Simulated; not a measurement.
# Mo2C: one candidate of a structure search, part 2 of 2

Where does this trial cell of Mo2C go when cell and atoms are let free?

DFT PBE, scalar-relativistic, plane waves, PAW.

## Step 5: Spin check on a coarse mesh

input.yaml

```yaml
crystal:
  lattice:
    - [4.2225353989, 0.0, 0.0]
    - [-2.1112676994, 3.6568229238, 0.0]
    - [0.0, 0.0, 2.6595419153]
  atoms:
    - { symbol: Mo, position: [0.3333333333, 0.6666666667, 0.5], spin: 1.0 }
    - { symbol: Mo, position: [0.6666666667, 0.3333333333, 0.5], spin: 1.0 }
    - { symbol: C, position: [0.0, 0.0, 0.0] }
basis:
  ecutwfc: 420
kpoints:
  mp_grid: { grid: [6, 6, 6] }
hamiltonian:
  xc: pbe
scf:
  occupations: { method: gaussian, width: 0.1 }
  lower_state_search: "off"
output:
  forces: true
  stress: true
  eigenvalues: true
  populations: true
magnetization:
  spin_polarized: true
```

On the command line:

```sh
> dft run input.yaml --threads 1 --pin off --max-ram 2560MiB --backend cpu --events-out ev --progress --plain --runs-dir out
```

Output (excerpt; [...] marks lines left out):

```text
[...]
SCF converged after 16 iterations
Magnetization: -0.0000 μB (16.0000 up, 16.0000 down)
Absolute magnetization: 0.0000 μB (∫|ρ↑−ρ↓|, with the PAW one-centre terms)
Spin contamination: 0.0000 ħ² per cell (⟨S²⟩ above its minimum at these occupations)
Per-site moments (μB) at R_I (Å): [(-1.3574114013574787e-6, 1.005626304048638), (-1.357411401443571e-6, 1.005626304048638), (-3.162476901339092e-6, 1.09706104006125)]
[...]
        0.101351       0.000000       0.000000
        0.000000       0.101351      -0.000000
        0.000000      -0.000000      -0.250921
  P = ⅓ Tr σ = -0.0161 GPa (-0.161 kbar)
--- Band table (eV; the first three rows and the last of 56) ---
[... band rows left out ...]
[...]
--- Löwdin populations: 3 sites ---
  site symbol       q [e]    m [muB]
     0     Mo     13.6453    -0.0000
     1     Mo     13.6453    -0.0000
     2      C      4.5909    -0.0000
  spilling = 0.003703 (of n_electrons = 32.000000)
```

Wall time 2.7 s (1 thread of Intel Xeon 6975P-C (Granite Rapids), shared host); peak memory 0.35 GiB.

Site by site:

| atom | Löwdin electrons |
| --- | --- |
| Mo1 | 13.65 |
| Mo2 | 13.65 |
| C3 | 4.59 |

The same cell is solved with trial moments on Mo. The largest site moment that stays is 0.00 μB and the cell's total 0.00 μB. The workflow keeps spin only above 0.25 μB on a site, so the next run goes without spin.

## Step 6: Final relaxation

The end of the coarse run is made exact in the group found at a tolerance of 0.06 Å and reduced to its primitive cell.

input.yaml

```yaml
crystal:
  lattice:
    - [4.2225353989, 0.0, 0.0]
    - [-2.1112676994, 3.6568229238, 0.0]
    - [0.0, 0.0, 2.6595419153]
  atoms:
    - { symbol: Mo, position: [0.3333333333, 0.6666666667, 0.5] }
    - { symbol: Mo, position: [0.6666666667, 0.3333333333, 0.5] }
    - { symbol: C, position: [0.0, 0.0, 0.0] }
basis:
  ecutwfc: 420
kpoints:
  mp_grid: { grid: [12, 12, 18] }
hamiltonian:
  xc: pbe
scf:
  occupations: { method: gaussian, width: 0.1 }
output:
  forces: true
  stress: true
  eigenvalues: true
  write_density: true
  write_potential: true
  elf: true
  volumetric_format: npy
relax:
  adjacent_minimum: "off"
  f_tol: 0.01
  max_steps: 80
  cell: { stress_tol: 0.05 }
```

On the command line:

```sh
> dft run input.yaml --threads 1 --pin off --max-ram 2560MiB --backend cpu --events-out ev --progress --plain --runs-dir out
```

Output:

```text
Warning: RAYON_NUM_THREADS=1 ignored (pool sized by the plan → 1); use --threads N
[... 9 set-up lines as earlier in the session ...]
Crystal: 3 atoms, lattice volume = 41.066 Å³
Basis set: ecut = 420 eV, 807 PW (Γ), exchange–correlation on 60×60×36 points (8 copies of the dense FFT grid, shifted against one another)
Bands: 20, of which v1, the nominal top of the filled ones, is band 16 counted from 1 (15 counted from 0)
[... 2 set-up lines as earlier in the session ...]
k-points: 190 of 2592
[... 8 set-up lines as earlier in the session ...]
SCF iter   1: F=—  HF=-10157.021526 eV  |F-HF|=—  |Δ(HF+E_count)|=         —  Δρ=1.14e-2  dr2=6.65e-2  ethr=1.77e-3  ⟨swp⟩=5.0  Hψ=16405  notcnv=0
preconditioner: auto → none  [metal: Δε(μ)=0.009 eV  Ē_g=5.198 eV  σ=0.100 eV  W_gap=0.05  n_scr=8 (ndim 8)  ℏωp=23.2 eV  f_vac=0.000  D(μ)=2.83/eV (n_scr^D=32)  sad-step TF]
SCF iter   2: F=—  HF=-10157.017138 eV  |F-HF|=—  |Δ(HF+E_count)|=   4.39e-3  Δρ=7.21e-3  dr2=3.37e-2  ethr=2.08e-4  ⟨swp⟩=1.0  Hψ=5320  notcnv=0
SCF iter   3: F=—  HF=-10157.012010 eV  |F-HF|=—  |Δ(HF+E_count)|=   5.13e-3  Δρ=1.15e-3  dr2=3.28e-4  ethr=1.05e-4  ⟨swp⟩=2.0  Hψ=4931  notcnv=0
SCF iter   4: F=—  HF=-10157.012010 eV  |F-HF|=—  |Δ(HF+E_count)|=   2.35e-7  Δρ=2.39e-4  dr2=9.65e-6  ethr=1.03e-6  ⟨swp⟩=2.0  Hψ=5185  notcnv=0
SCF iter   5: F=—  HF=-10157.012050 eV  |F-HF|=—  |Δ(HF+E_count)|=   4.01e-5  Δρ=4.21e-5  dr2=4.91e-7  ethr=3.01e-8  ⟨swp⟩=2.7  Hψ=6661  notcnv=0
SCF iter   6: F=-10157.012050 eV  HF=-10157.012050 eV  |F-HF|=2.96e-10  |Δ(HF+E_count)|=   7.34e-8  Δρ=5.67e-6  dr2=6.17e-9  ethr=3.13e-10  ⟨swp⟩=8.1  Hψ=24022  notcnv=0
the search or the solves at the SCF's close seem to have found levels that the self-consistency loop had missed (the run counts 1). By its estimate they hold under 1e-12 electrons; where the run keeps them, the occupations were computed again with them
SCF 1 converged in 6 iterations: F = -10157.012050 eV  dr2 = 6.17e-9
relax step   1: F+E_penalty+E_count = -10157.01205001 eV  Δ(F+E_penalty+E_count) = +0.000e0 eV  max|allowed force component| = 5.551e-17 eV/Å  Δτ_max = 0.0000 Å  P = -0.320 GPa  Ω = 41.066 Å³  (6 SCF iters, dr2 threshold 1.00e-7 eV, accepted)
Crystal: 3 atoms, lattice volume = 41.181 Å³
Basis set: ecut = 420 eV, 795 PW (Γ), exchange–correlation on 60×60×36 points (8 copies of the dense FFT grid, shifted against one another)
[... 2 set-up lines as earlier in the session ...]
iter 1 solved again at ethr=2.41e-5 eV; its pass at ethr=3.10e-3 eV (dr2=7.71e-3 eV) is discarded
SCF iter   1: F=—  HF=-10157.023668 eV  |F-HF|=—  |Δ(HF+E_count)|=         —  Δρ=3.16e-3  dr2=6.79e-3  ethr=2.41e-5  ⟨swp⟩=1.1  Hψ=22604  notcnv=0
preconditioner: auto → none  [metal: Δε(μ)=0.007 eV  Ē_g=5.192 eV  σ=0.100 eV  W_gap=0.04  n_scr=8 (ndim 8)  ℏωp=23.1 eV  f_vac=0.000  D(μ)=3.15/eV (n_scr^D=32)]
SCF iter   2: F=—  HF=-10157.022680 eV  |F-HF|=—  |Δ(HF+E_count)|=   9.88e-4  Δρ=9.94e-4  dr2=1.97e-4  ethr=2.12e-5  ⟨swp⟩=2.0  Hψ=4532  notcnv=0
SCF iter   3: F=—  HF=-10157.022708 eV  |F-HF|=—  |Δ(HF+E_count)|=   2.84e-5  Δρ=3.38e-4  dr2=1.53e-5  ethr=6.16e-7  ⟨swp⟩=1.9  Hψ=4410  notcnv=0
SCF iter   4: F=—  HF=-10157.022714 eV  |F-HF|=—  |Δ(HF+E_count)|=   5.62e-6  Δρ=5.05e-5  dr2=7.53e-7  ethr=4.80e-8  ⟨swp⟩=2.4  Hψ=5860  notcnv=0
iter 5 did not close the SCF: its close was put off for the readings that it lacked (scf_convergence_deferred on its scf_iter line)
SCF iter   5: F=-10157.022714 eV  HF=-10157.022714 eV  |F-HF|=8.73e-9  |Δ(HF+E_count)|=   1.32e-7  Δρ=1.18e-5  dr2=3.40e-8  ethr=2.35e-9  ⟨swp⟩=2.7  Hψ=6767  notcnv=0
SCF iter   6: F=-10157.022714 eV  HF=-10157.022714 eV  |F-HF|=2.27e-9  |Δ(HF+E_count)|=   7.49e-9  Δρ=2.24e-6  dr2=2.90e-9  ethr=1.06e-10  ⟨swp⟩=5.1  Hψ=20850  notcnv=0
the search or the solves at the SCF's close seem to have found levels that the self-consistency loop had missed (the run counts 3). By its estimate they hold under 1e-12 electrons; where the run keeps them, the occupations were computed again with them
SCF 2 converged in 6 iterations: F = -10157.022714 eV  dr2 = 2.90e-9
relax step   2: F+E_penalty+E_count = -10157.02271375 eV  Δ(F+E_penalty+E_count) = -1.066e-2 eV  max|allowed force component| = 3.207e-16 eV/Å  Δτ_max = 0.0000 Å  P = -0.817 GPa  Ω = 41.181 Å³  energy of the carried Pulay correction = -1.302e-4 eV  (6 SCF iters, dr2 threshold 3.00e-7 eV, accepted)
Crystal: 3 atoms, lattice volume = 40.875 Å³
iter 1 solved again at ethr=2.12e-6 eV; its pass at ethr=3.10e-3 eV (dr2=6.79e-4 eV) is discarded
SCF iter   1: F=—  HF=-10157.023483 eV  |F-HF|=—  |Δ(HF+E_count)|=         —  Δρ=1.00e-3  dr2=6.85e-4  ethr=2.12e-6  ⟨swp⟩=2.1  Hψ=22165  notcnv=0
preconditioner: auto → none  [metal: Δε(μ)=0.008 eV  Ē_g=5.231 eV  σ=0.100 eV  W_gap=0.05  n_scr=8 (ndim 8)  ℏωp=23.2 eV  f_vac=0.000  D(μ)=3.20/eV (n_scr^D=32)]
SCF iter   2: F=—  HF=-10157.023381 eV  |F-HF|=—  |Δ(HF+E_count)|=   1.02e-4  Δρ=2.77e-4  dr2=2.01e-5  ethr=2.12e-6  ⟨swp⟩=2.0  Hψ=4832  notcnv=0
SCF iter   3: F=—  HF=-10157.023415 eV  |F-HF|=—  |Δ(HF+E_count)|=   3.37e-5  Δρ=9.23e-5  dr2=1.27e-6  ethr=6.28e-8  ⟨swp⟩=2.2  Hψ=5262  notcnv=0
iter 4 did not close the SCF: its close was put off for the readings that it lacked (scf_convergence_deferred on its scf_iter line)
SCF iter   4: F=-10157.023415 eV  HF=-10157.023415 eV  |F-HF|=1.68e-8  |Δ(HF+E_count)|=   7.18e-7  Δρ=1.83e-5  dr2=6.84e-8  ethr=3.98e-9  ⟨swp⟩=2.0  Hψ=5841  notcnv=0
iter 5 did not close the SCF: its close was put off for the readings that it lacked (scf_convergence_deferred on its scf_iter line)
SCF iter   5: F=-10157.023415 eV  HF=-10157.023415 eV  |F-HF|=2.51e-10  |Δ(HF+E_count)|=   8.32e-9  Δρ=4.41e-6  dr2=3.46e-9  ethr=2.14e-10  ⟨swp⟩=2.6  Hψ=6740  notcnv=0
SCF iter   6: F=-10157.023415 eV  HF=-10157.023415 eV  |F-HF|=2.15e-10  |Δ(HF+E_count)|=   1.53e-9  Δρ=8.27e-7  dr2=2.84e-10  ethr=1.08e-11  ⟨swp⟩=4.0  Hψ=19642  notcnv=0
SCF 3 converged in 6 iterations: F = -10157.023415 eV  dr2 = 2.84e-10
relax step   3: F+E_penalty+E_count = -10157.02341533 eV  Δ(F+E_penalty+E_count) = -7.016e-4 eV  max|allowed force component| = 1.049e-16 eV/Å  Δτ_max = 0.0000 Å  P = +0.675 GPa  Ω = 40.875 Å³  energy of the carried Pulay correction = +1.361e-4 eV  (6 SCF iters, dr2 threshold 3.00e-7 eV, accepted)
Crystal: 3 atoms, lattice volume = 41.017 Å³
iter 1 solved again at ethr=1.99e-7 eV; its pass at ethr=3.10e-3 eV (dr2=6.35e-5 eV) is discarded
SCF iter   1: F=—  HF=-10157.023595 eV  |F-HF|=—  |Δ(HF+E_count)|=         —  Δρ=3.19e-4  dr2=6.52e-5  ethr=1.99e-7  ⟨swp⟩=2.6  Hψ=22446  notcnv=0
preconditioner: auto → none  [metal: Δε(μ)=0.010 eV  Ē_g=5.213 eV  σ=0.100 eV  W_gap=0.06  n_scr=8 (ndim 8)  ℏωp=23.2 eV  f_vac=0.000  D(μ)=3.23/eV (n_scr^D=32)]
SCF iter   2: F=—  HF=-10157.023619 eV  |F-HF|=—  |Δ(HF+E_count)|=   2.49e-5  Δρ=8.90e-5  dr2=2.32e-6  ethr=1.99e-7  ⟨swp⟩=2.0  Hψ=4857  notcnv=0
iter 3 did not close the SCF: its close was put off for the readings that it lacked (scf_convergence_deferred on its scf_iter line)
SCF iter   3: F=-10157.023620 eV  HF=-10157.023620 eV  |F-HF|=9.11e-8  |Δ(HF+E_count)|=   2.44e-7  Δρ=2.85e-5  dr2=1.15e-7  ethr=7.25e-9  ⟨swp⟩=2.1  Hψ=4817  notcnv=0
iter 4 did not close the SCF: its close was put off for the readings that it lacked (scf_convergence_deferred on its scf_iter line)
SCF iter   4: F=-10157.023620 eV  HF=-10157.023620 eV  |F-HF|=5.57e-10  |Δ(HF+E_count)|=   1.07e-7  Δρ=5.49e-6  dr2=6.16e-9  ethr=3.59e-10  ⟨swp⟩=2.1  Hψ=5965  notcnv=0
iter 5 did not close the SCF: its close was put off for the readings that it lacked (scf_convergence_deferred on its scf_iter line)
SCF iter   5: F=-10157.023620 eV  HF=-10157.023620 eV  |F-HF|=8.19e-11  |Δ(HF+E_count)|=   1.75e-9  Δρ=1.26e-6  dr2=2.42e-10  ethr=1.93e-11  ⟨swp⟩=2.4  Hψ=6723  notcnv=0
SCF iter   6: F=-10157.023620 eV  HF=-10157.023620 eV  |F-HF|=1.82e-12  |Δ(HF+E_count)|=  1.38e-10  Δρ=1.90e-7  dr2=1.39e-11  ethr=1.00e-12  ⟨swp⟩=4.0  Hψ=17978  notcnv=0
SCF 4 converged in 6 iterations: F = -10157.023620 eV  dr2 = 1.39e-11
relax step   4: F+E_penalty+E_count = -10157.02361976 eV  Δ(F+E_penalty+E_count) = -2.044e-4 eV  max|allowed force component| = 2.776e-16 eV/Å  Δτ_max = 0.0000 Å  P = -0.010 GPa  Ω = 41.017 Å³  energy of the carried Pulay correction = +1.120e-5 eV  (6 SCF iters, dr2 threshold 3.00e-7 eV, accepted)
Basis set: ecut = 420 eV, 795 PW (Γ), exchange–correlation on 60×60×40 points (8 copies of the dense FFT grid, shifted against one another)
Initial wavefunctions: pseudopotential atomic-orbital guess (no wavefunctions were taken with the density)
iter 1 solved again at ethr=8.75e-8 eV; its pass at ethr=3.10e-3 eV (dr2=2.80e-5 eV) is discarded
SCF iter   1: F=—  HF=-10157.023685 eV  |F-HF|=—  |Δ(HF+E_count)|=         —  Δρ=9.93e-5  dr2=2.22e-7  ethr=8.75e-8  ⟨swp⟩=3.0  Hψ=25591  notcnv=0
preconditioner: auto → none  [metal: Δε(μ)=0.010 eV  Ē_g=5.213 eV  σ=0.100 eV  W_gap=0.06  n_scr=8 (ndim 8)  ℏωp=23.2 eV  f_vac=0.000  D(μ)=3.22/eV (n_scr^D=32)]
SCF iter   2: F=—  HF=-10157.023682 eV  |F-HF|=—  |Δ(HF+E_count)|=   3.35e-6  Δρ=4.91e-5  dr2=4.64e-8  ethr=6.94e-10  ⟨swp⟩=2.5  Hψ=6115  notcnv=0
SCF iter   3: F=—  HF=-10157.023684 eV  |F-HF|=—  |Δ(HF+E_count)|=   1.85e-6  Δρ=4.66e-6  dr2=1.71e-9  ethr=1.45e-10  ⟨swp⟩=2.0  Hψ=5264  notcnv=0
SCF iter   4: F=—  HF=-10157.023684 eV  |F-HF|=—  |Δ(HF+E_count)|=   1.42e-8  Δρ=6.50e-7  dr2=4.17e-11  ethr=5.33e-12  ⟨swp⟩=2.5  Hψ=6412  notcnv=0
iter 5 did not close the SCF: its close was put off for the readings that it lacked (scf_convergence_deferred on its scf_iter line)
SCF iter   5: F=-10157.023684 eV  HF=-10157.023684 eV  |F-HF|=0.00e0  |Δ(HF+E_count)|=  1.47e-10  Δρ=9.37e-8  dr2=2.84e-12  ethr=1.00e-12  ⟨swp⟩=1.0  Hψ=3800  notcnv=0
SCF iter   6: F=-10157.023684 eV  HF=-10157.023684 eV  |F-HF|=3.64e-12  |Δ(HF+E_count)|=    0.00e0  Δρ=2.41e-8  dr2=4.72e-14  ethr=1.00e-12  ⟨swp⟩=3.4  Hψ=14390  notcnv=0
SCF 5 converged in 6 iterations: F = -10157.023684 eV  dr2 = 4.72e-14
relax step   5: F+E_penalty+E_count = -10157.02368380 eV  Δ(F+E_penalty+E_count) = -6.404e-5 eV  max|allowed force component| = 2.961e-16 eV/Å  Δτ_max = 0.0000 Å  P = -0.008 GPa  Ω = 41.017 Å³  stress off target by 2.41e-2 GPa  SCF on the basis re-selected at this cell (its energy is not comparable with the rows above)  (6 SCF iters)
basis re-selected at this cell: Δ(F+E_penalty+E_count) = -6.404e-5 eV, ΔP = +0.002 GPa vs the last step (what re-selecting the basis moved, of the pressure what is left beyond the Pulay correction that the steps carried, after the strain that the cell walked since its last selection, with what the two solves' SCF thresholds leave and, on support functions, any second-order correction that the steps lacked; it is no measure of the basis error at this ecutwfc). The dense FFT grid was sized anew with the basis: this SCF ran on 30×30×20 points, the steps before it on 30×30×18, so part of this shift can come from that change (see relax.cell in the input reference). This SCF's stress stands 2.41e-2 GPa from its target on what of the cell is left free (relax.cell.stress_tol is 5.00e-2 GPa) and its largest allowed force component is 2.96e-16 eV/Å (relax.f_tol is 1.00e-2 eV/Å): within both
SCF converged after 6 iterations
Free energy (F): -10157.023684 eV
Harris-Foulkes:  -10157.023684 eV  (|F-HF|=3.64e-12)
Internal energy: -10157.007581 eV  (E = F + TS)
E sigma→0 (E₀):  -10157.015632 eV
Entropy (-TS):   -0.016103 eV (-5.368 meV/atom)
Fermi energy:    17.568739 eV
--- Per-component energies (eV) ---
  E_band       = -157.718922
  E_kinetic    = 965.963550
  E_local      = -1982.231472  (includes V_loc(G=0)·N_el)
  E_nonlocal   = 319.001986
  E_hartree    = 674.561924
  E_xc         = -412.175273
  E_vxc        = -513.823869  (∫ρ·V_xc dr)
  E_paw        = -6502.514845  (= ΣΔE_a)
  E_vpaw       = -295.753048  (= ΣTr[D̂ρ^β])
  E_aug_tail   = 0.000084  (compensation charges beyond the density's cutoff)
  E_ewald      = -3219.613536
  E_smearing   = -0.016103  (= −TS)
  E_closure    = 0.000000  (closes the sum)
  Σ components = -10157.023684   (vs F -10157.023684, Δ=0.00e0)
--- Forces (eV/Å), atoms counted from 1 ---
  atom   1  Mo     0.00000000    -0.00000000     0.00000000
  atom   2  Mo    -0.00000000     0.00000000    -0.00000000
  atom   3  C      0.00000000     0.00000000     0.00000000
  max |Σ_I F_I| component: 5.55e-17 eV/Å
--- Stress (GPa, compression-positive) ---
       -0.024056      -0.000000       0.000000
       -0.000000      -0.024056      -0.000000
        0.000000      -0.000000       0.023425
  P = ⅓ Tr σ = -0.0082 GPa (-0.082 kbar)
--- Band table (eV; the first three rows and the last of 190) ---
  k-point 0: bands = ["-43.5386", "-42.9165", "-18.2503", "-18.2503", "-17.0688", "-16.6455", "-16.5664", "-16.5664", "5.9503", "13.1610", "13.4304", "13.4304", "15.7881", "16.8250", "16.8250", "17.7916", "17.9857", "17.9857", "19.8103", "20.8311"]
  k-point 1: bands = ["-43.5346", "-42.9129", "-18.2461", "-18.2461", "-17.1043", "-16.6758", "-16.5633", "-16.5633", "6.0062", "13.2725", "13.4621", "13.4621", "15.9395", "16.7616", "16.7616", "17.7450", "17.8490", "17.8490", "19.7196", "20.5821"]
  k-point 2: bands = ["-43.5232", "-42.9025", "-18.2340", "-18.2340", "-17.2057", "-16.7624", "-16.5545", "-16.5545", "6.1709", "13.5560", "13.5560", "13.5814", "16.3872", "16.5026", "16.5026", "17.5892", "17.6051", "17.6051", "19.5268", "20.0916"]
  k-point 189: bands = ["-43.1072", "-43.1072", "-18.3266", "-17.8898", "-17.8898", "-17.2877", "-17.2877", "-16.2037", "8.0993", "12.2746", "13.1967", "13.1967", "15.0198", "16.2126", "16.2126", "16.9747", "19.3632", "20.1201", "20.1201", "20.3521"]
--- Relaxed structure (4 steps of the walk, 4 accepted, 1 SCFs on fresh bases) ---
  F+E_penalty+E_count = -10157.02368380 eV   max|allowed force component| = 2.961e-16 eV/Å   (the final SCF, on the basis selected at the relaxed cell)
  cell:  # Å, volume = 41.0166 Å³
    - [4.185593512070301, -2.8615005987032147e-11, 4.141162006595508e-30]
    - [-2.0927967560103697, 3.6248303113825164, -5.245752825445787e-19]
    - [-1.7320725998945128e-34, -3.8151422169420776e-19, 2.7034278178678117]
  atoms:
    - { symbol: Mo, position: [0.33333333333333326, 0.6666666666666664, 0.5] }
    - { symbol: Mo, position: [0.6666666666666666, 0.3333333333333332, 0.5] }
    - { symbol: C, position: [-8.365814903491594e-35, 2.779634254524619e-35, -1.1591269220898192e-69] }
```

Wall time 22 s (1 thread of Intel Xeon 6975P-C (Granite Rapids), shared host); peak memory 0.46 GiB.

Step by step:

```
step  energy from step 1 (eV/cell)  largest force component (eV/Å)  pressure (GPa)  volume (Å³)
   1                        0.0000                          0.0000           -0.32        41.07
   2                       -0.0107                          0.0000           -0.82        41.18
   3                       -0.0114                          0.0000            0.68        40.88
   4                       -0.0116                          0.0000           -0.01        41.02
   5                       -0.0116                          0.0000           -0.01        41.02
```

Step 1 is the start. Step 5 repeats the geometry before it on a plane-wave basis chosen anew for that cell, so its energy need not be comparable with the rows above.

|  | before | after | change |
| --- | --- | --- | --- |
| a (Å) | 4.223 | 4.186 | -0.9 % |
| b (Å) | 4.223 | 4.186 | -0.9 % |
| c (Å) | 2.660 | 2.703 | +1.7 % |
| volume (Å³/atom) | 13.69 | 13.67 | -0.1 % |
| shortest distance (Å) | 2.438 | 2.417 | -0.9 % |
| space group (0.01 Å) | P6/mmm | P6/mmm | same |

The run keeps the 24 symmetry operations of the start, so it could not have lowered the symmetry.

Density in a lattice plane of the grid's cell (edges 4.19 and 4.19 Å, at 0.500 of the third edge), which holds Mo.

Values in e/Å³, 12 rows by 12 columns:
```
0.17 0.16 0.18 0.30 0.67 1.19 1.16 0.65 0.28 0.18 0.16 0.17
0.16 0.18 0.32 1.12 2.93 3.79 2.78 0.98 0.29 0.18 0.16 0.16
0.19 0.30 1.12 3.92 6.18 6.20 3.90 1.02 0.29 0.19 0.18 0.18
0.32 0.67 2.93 6.18 6.35 6.18 2.93 0.67 0.32 0.29 0.29 0.28
0.56 1.19 3.79 6.20 6.18 3.81 1.29 0.59 0.67 1.02 0.98 0.65
0.70 1.16 2.78 3.90 2.93 1.29 0.77 1.29 2.93 3.90 2.78 1.16
0.56 0.65 0.98 1.02 0.67 0.59 1.29 3.81 6.18 6.20 3.79 1.19
0.32 0.28 0.29 0.29 0.32 0.67 2.93 6.18 6.35 6.18 2.93 0.67
0.19 0.18 0.18 0.19 0.29 1.02 3.90 6.20 6.18 3.92 1.12 0.30
0.16 0.16 0.16 0.18 0.29 0.98 2.78 3.79 2.93 1.12 0.32 0.18
0.17 0.17 0.16 0.18 0.28 0.65 1.16 1.19 0.67 0.30 0.18 0.16
0.18 0.17 0.16 0.19 0.32 0.56 0.70 0.56 0.32 0.19 0.16 0.17
```
Columns run along the first of these edges and rows up along the second, over one cell in 12 and 12 even steps from the bottom left corner. Atoms in the plane (fractional): Mo at (0.33, 0.67), Mo at (0.67, 0.33).

ELF in the same plane.

Ten even steps from '0' (0.13) to '9' (0.76):
```
000000012334433210000000
000000123556543100000000
000001357888864100000000
000014799999985100000000
000148997789984100000000
112479973479973111000001
223689742589753221100011
334788766887643323333222
445789999875444456776543
445689998654445689998654
434567765444457899998754
322233332334678866788743
211000112235798524798632
110000011137997437997421
000000000148998779984100
000000000158999999741000
000000000146888875310000
000000000134565532100000
000000001233443321000000
000000012334443321000000
```
Columns run along the first of these edges and rows up along the second, over one cell in 24 and 20 even steps from the bottom left corner. Atoms in the plane (fractional): Mo at (0.33, 0.67), Mo at (0.67, 0.33).

Both are smooth fields of the valence electrons: close to the nuclei they are not physical.

The highest ELF values outside the cores: 0.81 in the shell around C, 0.7 Å from C.

## Step 7: Outcome

The summary covers parts 1 to 2. Changes of volume or cell count from the first structure of part 1.

```
                              quantity                                                                       value
symmetry at the end (tolerance 0.05 Å)                                                space group P6/mmm (No. 191)
                     conventional cell  a = 4.186 Å, b = 4.186 Å, c = 2.703 Å, α = 90.00°, β = 90.00°, γ = 120.00°
                                volume                                                               13.67 Å³/atom
              energy over the elements                                                               +1.99 eV/atom
                       gap on the mesh                                                                none (metal)
```

**Reading.** The space group P6/mmm (No. 191) is kept, and the volume per atom shrinks by 3.6 % from the first guess. With a positive formation energy it can't be a ground state. No finished test with a distortion of lower symmetry is shown, so the end may be a saddle point. Other magnetic orders were not searched.
